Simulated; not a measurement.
## VMoN₂ under compression: one row to predict

It was reached by relaxing an invented guess, and it needn't be the stable form of this composition.

Level of theory: DFT PBE, scalar-relativistic, plane waves, PAW. Settings of the last relaxation (4-atom cell): 420 eV, 12×12×8 k points, Gaussian smearing of 0.10 eV, no spin polarisation.

```
V Mo N
1.0
     2.81868    0.00000    0.00000
    -1.40934    2.44105    0.00000
     0.00000    0.00000    5.47208
V Mo N
1 1 2
Direct
  0.00000 0.00000 0.00000
  0.00000 0.00000 0.50000
  0.33333 0.66667 0.75885
  0.33333 0.66667 0.24115
```

The cell was set to several volumes, with shape and atoms relaxed at each where symmetry leaves them free. Pressure is positive in compression, and energies count from the lowest row. No row has a gap on its mesh.

```
row  V (Å³/atom)  P (GPa)  ΔE (meV/atom)
  1        8.283    56.83          178.5
  2        8.566    38.99           94.6
  3        8.848        ?              ?
  4        9.130    10.99            9.4
  5        9.413     0.04            0.0
  6        9.695    -9.24            8.4
  7        9.977   -17.11           31.9
  8       10.354   -25.78           82.8
```

**Question.** Find B = −V·ΔP/ΔV from rows 4 and 6 and from rows 1 and 2, and from the two its slope B′ and its value B0 at zero pressure.

**Answer.** Rows 4 and 6 give −(9.130 + 9.695)/2 × (-9.24 − (10.99))/(9.695 − 9.130) = 337.0 GPa at a mean pressure of 0.88 GPa. Rows 1 and 2 give −(8.283 + 8.566)/2 × (38.99 − (56.83))/(8.566 − 8.283) = 531.1 GPa at a mean pressure of 47.91 GPa. So B′ = (531.1 − 337.0)/(47.91 − (0.88)) = 4.13 and B0 = 337.0 − 4.13 × (0.88) = 333.4 GPa. A third-order Birch–Murnaghan fit to all the energies gives B0 = 334.9 GPa and B′ = 4.4.

**Question.** Estimate the pressure and energy of row 3.

**Answer.** From row 5, V0 = 9.413 × (1 + (0.04)/333.4) = 9.414 Å³/atom. Murnaghan's form P = (B0/B′)·[(V0/V)^B′ − 1] gives (333.4/4.13) × [(9.414/8.848)^4.13 − 1] = 23.56 GPa; the computed pressure is 23.85 GPa, so the estimate is off by -0.29 GPa. The work of compression from row 4, with the mean of the two pressures, gives ΔE = 9.4 + (23.56 + 10.99)/2 × (9.130 − 8.848)/160.2 × 1000 = 39.8 meV/atom (1 eV/Å³ = 160.2 GPa); the computed value is 39.7 meV/atom.

Trial moments died out on the coarse mesh, so the last step has no spin; another magnetic start might hold. All volumes keep the k mesh of the relaxed cell. A later test with randomly moved atoms came back to the same energy, though modes that don't fit the test's cell weren't probed.

Wall times with 4 atoms in the input, where recorded: PBE cell relaxation (2 runs), 24 to 42 s each; PBE fixed-volume relaxation (7 runs), 36 to 49 s each. They ran on one thread of Intel Xeon Platinum 8488C (Sapphire Rapids). Launch command: `dft run input.yaml --threads 1 --pin off --max-ram 2560MiB --backend cpu --events-out ev --progress --plain --runs-dir out`. This isn't a like-for-like benchmark. The hosts were shared, so the times are rough. The program was a development build.
